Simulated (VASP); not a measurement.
VS2:

```
V S
1.0
     3.46416    0.00000    0.00000
    -1.73208    3.00005    0.00000
     0.00000    0.00000    5.58840
V S
1 2
Direct
  0.00000 0.00000 0.00000
  0.33333 0.66667 0.25200
  0.66667 0.33333 0.74800
```

The cell was built by a generator and isn't the measured one.

| Property | Result |
| --- | --- |
| Program | VASP 6.6.1 |
| Task | relaxation of cell and atoms |
| Functional | PBEsol |
| Dispersion | D3(BJ) |
| Potentials or basis | VASP PAW PBE potentials, release 64 (V_sv, S) |
| Cutoff | 600 eV |
| k mesh | 7 × 7 × 4 |
| Occupations | fermi-dirac, width 0.05 eV |
| Spin | collinear spin, ferromagnetic start |
| Starting moments | [2.0, 0.0, 0.0] μB |

At the start: pressure -14.7 GPa; volume 19.36 Å³/atom.

**Question.** How do energy, volume and symmetry change on relaxing?

**Answer.** Over 14 steps the energy falls by 259.7 meV/atom and the volume is 14.85 Å³/atom (-23.3 %); space group P-3m1 (No. 164, to 0.05 Å); moment 0.00 μB per cell.

The path:
```tsv
step	energy change (eV)	largest force (eV/Å)	pressure (GPa)	volume (Å³)
1	0.0000	0.8605	-14.71	58.08
2	-0.2390	3.3207	17.34	44.36
3	-0.5058	1.2481	-0.75	49.42
4	-0.7183	0.7337	0.01	47.04
5	-0.7631	0.3262	1.11	45.62
6	-0.7632	0.2949	1.27	45.53
7	-0.7637	0.1339	-2.52	46.38
8	-0.7674	0.0695	-0.74	45.96
9	-0.7714	0.0850	-0.66	45.75
10	-0.7766	0.1280	-0.31	45.11
11	-0.7791	0.0125	-0.21	44.64
12	-0.7791	0.0186	-0.24	44.62
13	-0.7789	0.0503	0.54	44.42
14	-0.7791	0.0044	-0.01	44.55
```

Final structure:
```
V S
1.0
     3.08978    0.00000    0.00000
    -1.54489    2.67583    0.00000
     0.00000    0.00000    5.38892
V S
1 2
Cartesian
  -1.5449 2.6758 0.0000
  0.0000 1.7839 1.4653
  1.5449 0.8919 3.9236
```

Caveat: the volume moved by over 15 % at a fixed basis, so the end points are rough; the PAW data sets were made with another functional, which shifts forces and pressure a little; pairwise dispersion overbinds metals, which lowers pressure and volume.

The PBEsol+D3(BJ) cell relaxation behind this (3 atoms in its input) took 16 min (wall time) on one MPI rank of Intel Xeon Platinum 8488C (Sapphire Rapids). Command: `mpirun -np 1 vasp_std > vasp.out`. The host was shared, so the time is rough.
